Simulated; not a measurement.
The system is TiAs.

```
Ti As
1.0
     3.58633    0.00000    0.00000
     0.00000    3.58633    0.00000
     0.00000    0.00000    2.80932
Ti As
1 1
Direct
  0.00000 0.00000 0.00000
  0.50000 0.50000 0.00000
```

The cell was built by a generator and needn't be a form met in nature.

```yaml
Program: an electronic-structure code
Task: single point
Functional: PBE
Potentials_or_basis: built-in PAW
Cutoff: "420 eV (not typed: the program's choice for these potentials)"
k_mesh: 8 × 8 × 9
Occupations: fermi-dirac, width 0.05 eV
Spin: no spin polarisation
```

On this cell: pressure 5.0 GPa; largest force under 0.003 eV/Å; band gap on the k mesh none (metal or under the smearing width).

The same run follows on a disturbed copy (atoms moved at random, drawn with an rms of 0.05 Å):

```
Ti As
1.0
     3.58633    0.00000    0.00000
     0.00000    3.58633    0.00000
     0.00000    0.00000    2.80932
Ti As
1 1
Cartesian
  0.0243 0.0112 0.0052
  1.7484 1.8002 0.0238
```

Q: What changes?

A: The energy (extrapolated to zero smearing) moves by +11.7 meV/atom; pressure 5.3 GPa; largest force 0.681 eV/Å; band gap on the k mesh none (metal or under the smearing width).

Forces in eV/Å, atoms in the order of the input:
```
Ti  -0.678 -0.041 -0.033
As   0.678  0.041  0.033
```

Stress tensor (GPa, compression positive):
```
4.51 0.06 0.10
0.06 4.91 0.01
0.10 0.01 6.55
```

Cost: of two timed runs behind this (PBE single point; inputs of 2 atoms), the shorter needed 1.6 s of wall time and the longer 13 s, on one thread of Intel Xeon at 2.3 GHz. Launch command: `dft run input.yaml --threads 1 --pin off --max-ram 3584MiB --backend cpu --events-out ev --progress --plain --runs-dir out`. The hosts were shared, and the program was a development build.
